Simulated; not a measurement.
# ThSb (rocksalt): zero-pressure volume and bulk modulus with RPBE

What volume and stiffness does RPBE give for ThSb (rocksalt)?

Computed with an electronic-structure code (DFT RPBE, scalar-relativistic, plane waves, PAW, unless a step's input says otherwise).

2 further runs of the same task are left out: 1 for a known fault of the program, 1 that didn't finish.

**1. The starting structure**

It takes space group Fm-3m (No. 225, cubic). The conventional cell has a = 6.318 Å, b = 6.318 Å, c = 6.318 Å, α = 90.00°, β = 90.00°, γ = 90.00°. Th (site symmetry m-3m) has 6 Sb at 3.16 Å as nearest neighbours. Sb (site symmetry m-3m) has 6 Th at 3.16 Å as nearest neighbours.

Coordinates:

```
Th Sb
1.0
     0.00000    3.15900    3.15900
     3.15900    0.00000    3.15900
     3.15900    3.15900    0.00000
Th Sb
1 1
Direct
  0.50000 0.50000 0.50000
  0.00000 0.00000 0.00000
```

At PBE, an earlier run found 2.12 GPa for this cell of 31.525 Å³/atom (6×6×6 mesh), metallic.

**2. At the given cell**

input.yaml

```yaml
crystal:
  lattice:
    - [0.0, 3.158998374, 3.158998374]
    - [3.158998374, 0.0, 3.158998374]
    - [3.158998374, 3.158998374, 0.0]
  atoms:
    - { symbol: Th, position: [0.5, 0.5, 0.5] }
    - { symbol: Sb, position: [0.0, 0.0, 0.0] }
basis:
  ecutwfc: 420
  ecutrho_ratio: 4
kpoints:
  mp_grid: { grid: [6, 6, 6] }
hamiltonian:
  xc: rpbe
scf:
  occupations: { method: gaussian, width: 0.05 }
output:
  forces: true
  stress: true
  eigenvalues: true
```

Launch:

```console
$ dft run input.yaml --threads 4 --pin off --max-ram 6144MiB --backend cpu --events-out ev --progress --plain --runs-dir out
```

Log:

```text
Warning: RAYON_NUM_THREADS=4 ignored (pool sized by the plan → 4); use --threads N
Engine: dft, aarch64-unknown-linux-gnu
Pseudopotentials: kind: paw
Pseudopotential: Th, paw, valence charge 12, recommended cutoff 420 eV (normal), Th.paw
Pseudopotential: Sb, paw, valence charge 15, recommended cutoff 420 eV (normal), Sb.paw
Functional definition: RPBE
  parameter kappa = 0.804
  parameter beta = 0.06672455060314922
  exchange = rpbe_x(kappa = kappa, mu = beta*pi^2/3)
  correlation = pbe_c(beta = beta)
Crystal: 2 atoms, lattice volume = 63.049 Å³
Basis set: ecut = 420 eV, 1243 PW (Γ), exchange–correlation on 60×60×60 points (8 copies of the dense FFT grid, shifted against one another)
Bands: 18, of which v1, the nominal top of the filled ones, is band 14 counted from 1 (13 counted from 0)
Symmetry: 48 space group operations
Space group: Fm-3m (ITA 225), of the structure as read, at distance tolerance 4.0e-5 Å
k-points: 16 of 216
Non-local potential: Th, projectors of the file, l = 0: 3, l = 1: 2, l = 2: 2, l = 3: 3
Non-local potential: Sb, projectors of the file, l = 0: 2, l = 1: 2, l = 2: 2, l = 3: 2
PAW form: soft (Blöchl's): semilocal exchange-correlation on the pseudo side does not see the compensation charge
PAW frozen core: Th, regenerated for the run's functional, and the local potential with it (the file was generated under x = pbe(κ = 0.804, μ = 0.2195149727645171), c = pbe(β = 0.06672455060314922))
PAW frozen core: Sb, regenerated for the run's functional, and the local potential with it (the file was generated under x = pbe(κ = 0.804, μ = 0.2195149727645171), c = pbe(β = 0.06672455060314922))
PAW one-centre angular grid: Th, 590 points (default); XC on 64 Gauss nodes
PAW one-centre angular grid: Sb, 590 points (default); XC on 64 Gauss nodes
Initial density: superposition of atomic densities (neutral atoms: chi_scale 0, normalization atom), corrected by the library's trained network
Initial wavefunctions: pseudopotential atomic-orbital guess
Functional: x = rpbe, c = pbe(β = 0.06672455060314922)
SCF iter   1: F=—  HF=-19746.780609 eV  |F-HF|=—  |Δ(HF+E_count)|=         —  Δρ=2.27e-3  dr2=1.23e-3  ethr=1.77e-3  ⟨swp⟩=5.6  Hψ=1292  notcnv=0
preconditioner: auto → none  [insulator: Δε(μ)=0.144 eV  Ē_g=5.161 eV  σ=0.050 eV  W_gap=0.65  n_scr=14 (ndim 8)  ℏωp=14.0 eV  f_vac=0.000  D(μ)=0.72/eV (n_scr^D=0)  ε∞_Penn≈8.4]
SCF iter   2: F=—  HF=-19746.779608 eV  |F-HF|=—  |Δ(HF+E_count)|=   1.00e-3  Δρ=7.98e-4  dr2=2.06e-4  ethr=4.55e-6  ⟨swp⟩=2.0  Hψ=673  notcnv=0  defer=2
SCF iter   3: F=—  HF=-19746.779721 eV  |F-HF|=—  |Δ(HF+E_count)|=   1.14e-4  Δρ=4.18e-4  dr2=6.44e-5  ethr=7.63e-7  ⟨swp⟩=2.2  Hψ=486  notcnv=0  defer=2
SCF iter   4: F=—  HF=-19746.779755 eV  |F-HF|=—  |Δ(HF+E_count)|=   3.37e-5  Δρ=1.41e-4  dr2=1.07e-5  ethr=2.38e-7  ⟨swp⟩=2.0  Hψ=409  notcnv=0  defer=2
SCF iter   5: F=—  HF=-19746.779755 eV  |F-HF|=—  |Δ(HF+E_count)|=   2.18e-8  Δρ=1.97e-5  dr2=2.20e-7  ethr=3.95e-8  ⟨swp⟩=2.0  Hψ=461  notcnv=0  defer=2
SCF iter   6: F=-19746.779755 eV  HF=-19746.779755 eV  |F-HF|=2.81e-9  |Δ(HF+E_count)|=   5.98e-8  Δρ=3.79e-6  dr2=2.77e-9  ethr=3.70e-10  ⟨swp⟩=7.1  Hψ=1310  notcnv=0
SCF 1 converged in 6 iterations: F = -19746.779755 eV  dr2 = 2.77e-9
SCF converged after 6 iterations
Free energy (F): -19746.779755 eV
Harris-Foulkes:  -19746.779755 eV  (|F-HF|=2.81e-9)
Internal energy: -19746.778861 eV  (E = F + TS)
E sigma→0 (E₀):  -19746.779308 eV
Entropy (-TS):   -0.000894 eV (-0.447 meV/atom)
Fermi energy:    13.113321 eV
--- Per-component energies (eV) ---
  E_band       = -158.143856
  E_kinetic    = 433.060293
  E_local      = -1996.852910  (includes V_loc(G=0)·N_el)
  E_nonlocal   = 522.274698
  E_hartree    = 850.645148
  E_xc         = -527.745227
  E_vxc        = -273.345676  (∫ρ·V_xc dr)
  E_paw        = -16653.107249  (= ΣΔE_a)
  E_vpaw       = -544.568932  (= ΣTr[D̂ρ^β])
  E_aug_tail   = -0.000002  (compensation charges beyond the density's cutoff)
  E_ewald      = -2375.005933
  E_core_change = -0.047679  (= ΣΔE_core)
  E_smearing   = -0.000894  (= −TS)
  E_closure    = -0.000000  (closes the sum)
  Σ components = -19746.779755   (vs F -19746.779755, Δ=0.00e0)
--- Forces (eV/Å), atoms counted from 1 ---
  atom   1  Th     0.00000000    -0.00000000     0.00000000
  atom   2  Sb    -0.00000000     0.00000000    -0.00000000
  max |Σ_I F_I| component: 6.57e-30 eV/Å
--- Stress (GPa, compression-positive) ---
        3.608686      -0.000000      -0.000000
       -0.000000       3.608686      -0.000000
        0.000000      -0.000000       3.608686
  P = ⅓ Tr σ = 3.6087 GPa (36.087 kbar)
--- Band table (eV; the first three rows and the last of 16) ---
  k-point 0: bands = ["-27.0875", "-15.5672", "-15.5672", "-15.5219", "-15.5219", "-15.5219", "-4.9205", "-4.9205", "-4.9205", "2.6589", "11.9053", "11.9053", "11.9053", "13.0994", "13.0994", "13.0994", "14.0016", "14.0016"]
  k-point 1: bands = ["-27.0841", "-15.5684", "-15.5684", "-15.5217", "-15.5213", "-15.5213", "-5.0515", "-4.9210", "-4.9210", "3.0620", "10.6729", "11.2027", "11.2027", "13.0716", "13.4070", "13.4070", "14.4238", "14.4238"]
  k-point 2: bands = ["-27.0773", "-15.5709", "-15.5709", "-15.5214", "-15.5201", "-15.5201", "-5.2922", "-4.9218", "-4.9218", "3.9875", "8.9681", "10.3671", "10.3671", "13.3500", "13.9952", "13.9952", "14.7007", "14.7007"]
  k-point 15: bands = ["-27.0708", "-15.5681", "-15.5615", "-15.5219", "-15.5188", "-15.5171", "-5.2246", "-5.1178", "-5.0731", "3.7504", "10.1894", "10.6471", "10.7455", "12.8964", "14.1155", "14.5099", "14.5902", "14.6597"]
```

Run time: 0.55 s. Hardware: 4 threads of Arm Neoverse V2, shared host; peak memory 0.35 GiB.

Read off: volume 31.525 Å³/atom, pressure 3.61 GPa, no gap.

**3. Stepping to 32.283 Å³/atom**

Changes to input.yaml since step 2:

```diff
@@ -2,5 +2,5 @@
   lattice:
-    - [0.0, 3.158998374, 3.158998374]
-    - [3.158998374, 0.0, 3.158998374]
-    - [3.158998374, 3.158998374, 0.0]
+    - [0.0, 3.1841308578, 3.1841308578]
+    - [3.1841308578, 0.0, 3.1841308578]
+    - [3.1841308578, 3.1841308578, 0.0]
   atoms:
```

Launch:

```console
$ dft run input.yaml --threads 4 --pin off --max-ram 6144MiB --backend cpu --events-out ev --progress --plain --runs-dir out
```

Log:

```text
Warning: RAYON_NUM_THREADS=4 ignored (pool sized by the plan → 4); use --threads N
[... 9 set-up lines as earlier in the session ...]
Crystal: 2 atoms, lattice volume = 64.566 Å³
Basis set: ecut = 420 eV, 1243 PW (Γ), exchange–correlation on 64×64×64 points (8 copies of the dense FFT grid, shifted against one another)
Bands: 18, of which v1, the nominal top of the filled ones, is band 14 counted from 1 (13 counted from 0)
[... 2 set-up lines as earlier in the session ...]
k-points: 16 of 216
[... 10 set-up lines as earlier in the session ...]
SCF iter   1: F=—  HF=-19746.804874 eV  |F-HF|=—  |Δ(HF+E_count)|=         —  Δρ=2.32e-3  dr2=1.31e-3  ethr=1.77e-3  ⟨swp⟩=5.8  Hψ=1293  notcnv=0
preconditioner: auto → none  [insulator: Δε(μ)=0.132 eV  Ē_g=5.086 eV  σ=0.050 eV  W_gap=0.63  n_scr=14 (ndim 8)  ℏωp=13.9 eV  f_vac=0.000  D(μ)=0.70/eV (n_scr^D=0)  ε∞_Penn≈8.4]
SCF iter   2: F=—  HF=-19746.803830 eV  |F-HF|=—  |Δ(HF+E_count)|=   1.04e-3  Δρ=7.78e-4  dr2=1.96e-4  ethr=4.84e-6  ⟨swp⟩=2.0  Hψ=673  notcnv=0  defer=2
SCF iter   3: F=—  HF=-19746.803943 eV  |F-HF|=—  |Δ(HF+E_count)|=   1.13e-4  Δρ=4.11e-4  dr2=6.15e-5  ethr=7.27e-7  ⟨swp⟩=2.1  Hψ=484  notcnv=0  defer=2
SCF iter   4: F=—  HF=-19746.803986 eV  |F-HF|=—  |Δ(HF+E_count)|=   4.22e-5  Δρ=1.50e-4  dr2=1.40e-5  ethr=2.28e-7  ⟨swp⟩=2.0  Hψ=409  notcnv=0  defer=2
SCF iter   5: F=—  HF=-19746.803985 eV  |F-HF|=—  |Δ(HF+E_count)|=   6.52e-7  Δρ=2.12e-5  dr2=2.73e-7  ethr=5.20e-8  ⟨swp⟩=2.0  Hψ=426  notcnv=0  defer=2
SCF iter   6: F=-19746.803985 eV  HF=-19746.803985 eV  |F-HF|=2.25e-9  |Δ(HF+E_count)|=   6.98e-8  Δρ=3.81e-6  dr2=3.40e-9  ethr=3.70e-10  ⟨swp⟩=7.0  Hψ=1363  notcnv=0
SCF 1 converged in 6 iterations: F = -19746.803985 eV  dr2 = 3.40e-9
SCF converged after 6 iterations
Free energy (F): -19746.803985 eV
Harris-Foulkes:  -19746.803985 eV  (|F-HF|=2.25e-9)
Internal energy: -19746.803105 eV  (E = F + TS)
E sigma→0 (E₀):  -19746.803545 eV
Entropy (-TS):   -0.000880 eV (-0.440 meV/atom)
Fermi energy:    12.774833 eV
--- Per-component energies (eV) ---
  E_band       = -167.807943
  E_kinetic    = 431.908688
  E_local      = -2023.822914  (includes V_loc(G=0)·N_el)
  E_nonlocal   = 522.163562
  E_hartree    = 859.582610
  E_xc         = -527.241621
  E_vxc        = -272.656523  (∫ρ·V_xc dr)
  E_paw        = -16653.085840  (= ΣΔE_a)
  E_vpaw       = -544.563975  (= ΣTr[D̂ρ^β])
  E_aug_tail   = -0.000002  (compensation charges beyond the density's cutoff)
  E_ewald      = -2356.259908
  E_core_change = -0.047679  (= ΣΔE_core)
  E_smearing   = -0.000880  (= −TS)
  E_closure    = -0.000000  (closes the sum)
  Σ components = -19746.803985   (vs F -19746.803985, Δ=0.00e0)
--- Forces (eV/Å), atoms counted from 1 ---
  atom   1  Th     0.00000000     0.00000000     0.00000000
  atom   2  Sb    -0.00000000     0.00000000     0.00000000
  max |Σ_I F_I| component: 8.61e-30 eV/Å
--- Stress (GPa, compression-positive) ---
        1.554211       0.000000      -0.000000
        0.000000       1.554211      -0.000000
        0.000000       0.000000       1.554211
  P = ⅓ Tr σ = 1.5542 GPa (15.542 kbar)
--- Band table (eV; the first three rows and the last of 16) ---
  k-point 0: bands = ["-27.5182", "-15.9118", "-15.9118", "-15.8693", "-15.8693", "-15.8693", "-5.3384", "-5.3384", "-5.3384", "2.3883", "11.5569", "11.5569", "11.5569", "12.7626", "12.7626", "12.7626", "13.6214", "13.6214"]
  k-point 1: bands = ["-27.5152", "-15.9128", "-15.9128", "-15.8692", "-15.8688", "-15.8688", "-5.4560", "-5.3392", "-5.3392", "2.7691", "10.3407", "10.8749", "10.8749", "12.7321", "13.0594", "13.0594", "14.0203", "14.0203"]
  k-point 2: bands = ["-27.5093", "-15.9150", "-15.9150", "-15.8689", "-15.8678", "-15.8678", "-5.6738", "-5.3406", "-5.3406", "3.6452", "8.6669", "10.0607", "10.0607", "12.9992", "13.6196", "13.6196", "14.2775", "14.2775"]
  k-point 15: bands = ["-27.5036", "-15.9126", "-15.9070", "-15.8694", "-15.8666", "-15.8651", "-5.6145", "-5.5177", "-5.4766", "3.4421", "9.8674", "10.2840", "10.4127", "12.5475", "13.7283", "14.0994", "14.1755", "14.2398"]
```

Wall time 0.55 s (4 threads of Arm Neoverse V2, shared host); peak memory 0.35 GiB.

Result: volume 32.283 Å³/atom, pressure 1.55 GPa, a metal on this mesh.

**4. Stepping to 32.930 Å³/atom**

Changes to input.yaml since step 3:

```diff
@@ -2,5 +2,5 @@
   lattice:
-    - [0.0, 3.1841308578, 3.1841308578]
-    - [3.1841308578, 0.0, 3.1841308578]
-    - [3.1841308578, 3.1841308578, 0.0]
+    - [0.0, 3.2052600204, 3.2052600204]
+    - [3.2052600204, 0.0, 3.2052600204]
+    - [3.2052600204, 3.2052600204, 0.0]
   atoms:
```

Launch:

```console
$ dft run input.yaml --threads 4 --pin off --max-ram 6144MiB --backend cpu --events-out ev --progress --plain --runs-dir out
```

Log:

```text
Warning: RAYON_NUM_THREADS=4 ignored (pool sized by the plan → 4); use --threads N
[... 9 set-up lines as earlier in the session ...]
Crystal: 2 atoms, lattice volume = 65.860 Å³
Basis set: ecut = 420 eV, 1243 PW (Γ), exchange–correlation on 64×64×64 points (8 copies of the dense FFT grid, shifted against one another)
Bands: 18, of which v1, the nominal top of the filled ones, is band 14 counted from 1 (13 counted from 0)
[... 2 set-up lines as earlier in the session ...]
k-points: 16 of 216
[... 10 set-up lines as earlier in the session ...]
SCF iter   1: F=—  HF=-19746.811137 eV  |F-HF|=—  |Δ(HF+E_count)|=         —  Δρ=2.35e-3  dr2=1.37e-3  ethr=1.77e-3  ⟨swp⟩=5.7  Hψ=1289  notcnv=0
preconditioner: auto → none  [insulator: Δε(μ)=0.123 eV  Ē_g=5.023 eV  σ=0.050 eV  W_gap=0.61  n_scr=14 (ndim 8)  ℏωp=13.7 eV  f_vac=0.000  D(μ)=0.69/eV (n_scr^D=0)  ε∞_Penn≈8.5]
SCF iter   2: F=—  HF=-19746.809967 eV  |F-HF|=—  |Δ(HF+E_count)|=   1.17e-3  Δρ=7.69e-4  dr2=1.91e-4  ethr=5.08e-6  ⟨swp⟩=2.0  Hψ=656  notcnv=0
SCF iter   3: F=—  HF=-19746.810085 eV  |F-HF|=—  |Δ(HF+E_count)|=   1.18e-4  Δρ=4.06e-4  dr2=6.06e-5  ethr=7.06e-7  ⟨swp⟩=2.0  Hψ=483  notcnv=0  defer=1
SCF iter   4: F=—  HF=-19746.810125 eV  |F-HF|=—  |Δ(HF+E_count)|=   3.92e-5  Δρ=1.53e-4  dr2=1.62e-5  ethr=2.25e-7  ⟨swp⟩=2.0  Hψ=409  notcnv=0
SCF iter   5: F=—  HF=-19746.810123 eV  |F-HF|=—  |Δ(HF+E_count)|=   1.07e-6  Δρ=2.20e-5  dr2=3.09e-7  ethr=6.01e-8  ⟨swp⟩=2.1  Hψ=411  notcnv=0  defer=1
SCF iter   6: F=-19746.810123 eV  HF=-19746.810123 eV  |F-HF|=2.58e-9  |Δ(HF+E_count)|=   6.31e-8  Δρ=3.78e-6  dr2=3.51e-9  ethr=3.70e-10  ⟨swp⟩=7.1  Hψ=1380  notcnv=0
SCF 1 converged in 6 iterations: F = -19746.810123 eV  dr2 = 3.51e-9
SCF converged after 6 iterations
Free energy (F): -19746.810123 eV
Harris-Foulkes:  -19746.810123 eV  (|F-HF|=2.58e-9)
Internal energy: -19746.809253 eV  (E = F + TS)
E sigma→0 (E₀):  -19746.809688 eV
Entropy (-TS):   -0.000870 eV (-0.435 meV/atom)
Fermi energy:    12.497123 eV
--- Per-component energies (eV) ---
  E_band       = -175.731967
  E_kinetic    = 430.984329
  E_local      = -2046.257867  (includes V_loc(G=0)·N_el)
  E_nonlocal   = 522.084275
  E_hartree    = 867.055843
  E_xc         = -526.829749
  E_vxc        = -272.092657  (∫ρ·V_xc dr)
  E_paw        = -16653.071026  (= ΣΔE_a)
  E_vpaw       = -544.560010  (= ΣTr[D̂ρ^β])
  E_aug_tail   = -0.000002  (compensation charges beyond the density's cutoff)
  E_ewald      = -2340.727378
  E_core_change = -0.047679  (= ΣΔE_core)
  E_smearing   = -0.000870  (= −TS)
  E_closure    = 0.000000  (closes the sum)
  Σ components = -19746.810123   (vs F -19746.810123, Δ=0.00e0)
--- Forces (eV/Å), atoms counted from 1 ---
  atom   1  Th     0.00000000    -0.00000000     0.00000000
  atom   2  Sb    -0.00000000     0.00000000     0.00000000
  max |Σ_I F_I| component: 6.11e-30 eV/Å
--- Stress (GPa, compression-positive) ---
       -0.005906       0.000000      -0.000000
        0.000000      -0.005906       0.000000
       -0.000000       0.000000      -0.005906
  P = ⅓ Tr σ = -0.0059 GPa (-0.059 kbar)
--- Band table (eV; the first three rows and the last of 16) ---
  k-point 0: bands = ["-27.8716", "-16.1948", "-16.1948", "-16.1547", "-16.1547", "-16.1547", "-5.6815", "-5.6815", "-5.6815", "2.1674", "11.2719", "11.2719", "11.2719", "12.4865", "12.4865", "12.4865", "13.3104", "13.3104"]
  k-point 1: bands = ["-27.8689", "-16.1958", "-16.1958", "-16.1546", "-16.1542", "-16.1542", "-5.7890", "-5.6825", "-5.6825", "2.5306", "10.0690", "10.6068", "10.6068", "12.4533", "12.7743", "12.7743", "13.6897", "13.6897"]
  k-point 2: bands = ["-27.8636", "-16.1977", "-16.1977", "-16.1543", "-16.1532", "-16.1532", "-5.9891", "-5.6843", "-5.6843", "3.3671", "8.4213", "9.8102", "9.8102", "12.7111", "13.3110", "13.3110", "13.9308", "13.9308"]
  k-point 15: bands = ["-27.8585", "-16.1955", "-16.1906", "-16.1547", "-16.1522", "-16.1509", "-5.9361", "-5.8469", "-5.8087", "3.1900", "9.6047", "9.9893", "10.1409", "12.2625", "13.4102", "13.7625", "13.8352", "13.8955"]
```

It took 0.54 s on 4 threads of Arm Neoverse V2, shared host; peak memory 0.35 GiB.

Read off: volume 32.930 Å³/atom, pressure -0.01 GPa, no gap.

**5. Volume × 0.98 of the new zero**

Changes to input.yaml since step 4:

```diff
@@ -2,5 +2,5 @@
   lattice:
-    - [0.0, 3.2052600204, 3.2052600204]
-    - [3.2052600204, 0.0, 3.2052600204]
-    - [3.2052600204, 3.2052600204, 0.0]
+    - [0.0, 3.18374756, 3.18374756]
+    - [3.18374756, 0.0, 3.18374756]
+    - [3.18374756, 3.18374756, 0.0]
   atoms:
```

Launch:

```console
$ dft run input.yaml --threads 4 --pin off --max-ram 6144MiB --backend cpu --events-out ev --progress --plain --runs-dir out
```

Log:

```text
Warning: RAYON_NUM_THREADS=4 ignored (pool sized by the plan → 4); use --threads N
[... 9 set-up lines as earlier in the session ...]
Crystal: 2 atoms, lattice volume = 64.543 Å³
Basis set: ecut = 420 eV, 1243 PW (Γ), exchange–correlation on 64×64×64 points (8 copies of the dense FFT grid, shifted against one another)
Bands: 18, of which v1, the nominal top of the filled ones, is band 14 counted from 1 (13 counted from 0)
[... 2 set-up lines as earlier in the session ...]
k-points: 16 of 216
[... 10 set-up lines as earlier in the session ...]
SCF iter   1: F=—  HF=-19746.804607 eV  |F-HF|=—  |Δ(HF+E_count)|=         —  Δρ=2.33e-3  dr2=1.32e-3  ethr=1.77e-3  ⟨swp⟩=5.8  Hψ=1299  notcnv=0
preconditioner: auto → none  [insulator: Δε(μ)=0.133 eV  Ē_g=5.087 eV  σ=0.050 eV  W_gap=0.63  n_scr=14 (ndim 8)  ℏωp=13.9 eV  f_vac=0.000  D(μ)=0.70/eV (n_scr^D=0)  ε∞_Penn≈8.4]
SCF iter   2: F=—  HF=-19746.803600 eV  |F-HF|=—  |Δ(HF+E_count)|=   1.01e-3  Δρ=7.79e-4  dr2=2.01e-4  ethr=4.89e-6  ⟨swp⟩=2.0  Hψ=672  notcnv=0  defer=2
SCF iter   3: F=—  HF=-19746.803709 eV  |F-HF|=—  |Δ(HF+E_count)|=   1.09e-4  Δρ=4.14e-4  dr2=6.27e-5  ethr=7.45e-7  ⟨swp⟩=2.0  Hψ=485  notcnv=0  defer=2
SCF iter   4: F=—  HF=-19746.803752 eV  |F-HF|=—  |Δ(HF+E_count)|=   4.32e-5  Δρ=1.51e-4  dr2=1.36e-5  ethr=2.32e-7  ⟨swp⟩=2.0  Hψ=409  notcnv=0  defer=2
SCF iter   5: F=—  HF=-19746.803751 eV  |F-HF|=—  |Δ(HF+E_count)|=   2.24e-7  Δρ=2.19e-5  dr2=3.02e-7  ethr=5.02e-8  ⟨swp⟩=2.0  Hψ=447  notcnv=0  defer=2
SCF iter   6: F=-19746.803751 eV  HF=-19746.803751 eV  |F-HF|=2.43e-9  |Δ(HF+E_count)|=   7.80e-8  Δρ=3.71e-6  dr2=3.15e-9  ethr=3.70e-10  ⟨swp⟩=6.9  Hψ=1369  notcnv=0
SCF 1 converged in 6 iterations: F = -19746.803751 eV  dr2 = 3.15e-9
SCF converged after 6 iterations
Free energy (F): -19746.803751 eV
Harris-Foulkes:  -19746.803751 eV  (|F-HF|=2.43e-9)
Internal energy: -19746.802871 eV  (E = F + TS)
E sigma→0 (E₀):  -19746.803311 eV
Entropy (-TS):   -0.000880 eV (-0.440 meV/atom)
Fermi energy:    12.779928 eV
--- Per-component energies (eV) ---
  E_band       = -167.662378
  E_kinetic    = 431.925892
  E_local      = -2023.413879  (includes V_loc(G=0)·N_el)
  E_nonlocal   = 522.165000
  E_hartree    = 859.446674
  E_xc         = -527.249217
  E_vxc        = -272.666911  (∫ρ·V_xc dr)
  E_paw        = -16653.086077  (= ΣΔE_a)
  E_vpaw       = -544.563988  (= ΣTr[D̂ρ^β])
  E_aug_tail   = -0.000002  (compensation charges beyond the density's cutoff)
  E_ewald      = -2356.543583
  E_core_change = -0.047679  (= ΣΔE_core)
  E_smearing   = -0.000880  (= −TS)
  E_closure    = -0.000000  (closes the sum)
  Σ components = -19746.803751   (vs F -19746.803751, Δ=0.00e0)
--- Forces (eV/Å), atoms counted from 1 ---
  atom   1  Th     0.00000000     0.00000000     0.00000000
  atom   2  Sb    -0.00000000     0.00000000     0.00000000
  max |Σ_I F_I| component: 7.30e-30 eV/Å
--- Stress (GPa, compression-positive) ---
        1.584106      -0.000000       0.000000
       -0.000000       1.584106      -0.000000
        0.000000      -0.000000       1.584106
  P = ⅓ Tr σ = 1.5841 GPa (15.841 kbar)
--- Band table (eV; the first three rows and the last of 16) ---
  k-point 0: bands = ["-27.5117", "-15.9065", "-15.9065", "-15.8641", "-15.8641", "-15.8641", "-5.3321", "-5.3321", "-5.3321", "2.3923", "11.5622", "11.5622", "11.5622", "12.7677", "12.7677", "12.7677", "13.6272", "13.6272"]
  k-point 1: bands = ["-27.5087", "-15.9076", "-15.9076", "-15.8640", "-15.8636", "-15.8636", "-5.4499", "-5.3329", "-5.3329", "2.7735", "10.3457", "10.8798", "10.8798", "12.7372", "13.0647", "13.0647", "14.0264", "14.0264"]
  k-point 2: bands = ["-27.5028", "-15.9098", "-15.9098", "-15.8637", "-15.8625", "-15.8625", "-5.6680", "-5.3343", "-5.3343", "3.6503", "8.6714", "10.0653", "10.0653", "13.0045", "13.6253", "13.6253", "14.2839", "14.2839"]
  k-point 15: bands = ["-27.4971", "-15.9074", "-15.9017", "-15.8641", "-15.8614", "-15.8599", "-5.6087", "-5.5116", "-5.4705", "3.4467", "9.8722", "10.2894", "10.4177", "12.5528", "13.7341", "14.1056", "14.1818", "14.2461"]
```

Run time: 0.61 s. Hardware: 4 threads of Arm Neoverse V2, shared host; peak memory 0.35 GiB.

In short: volume 32.271 Å³/atom, pressure 1.58 GPa, metallic.

[end of part 1 of 2]
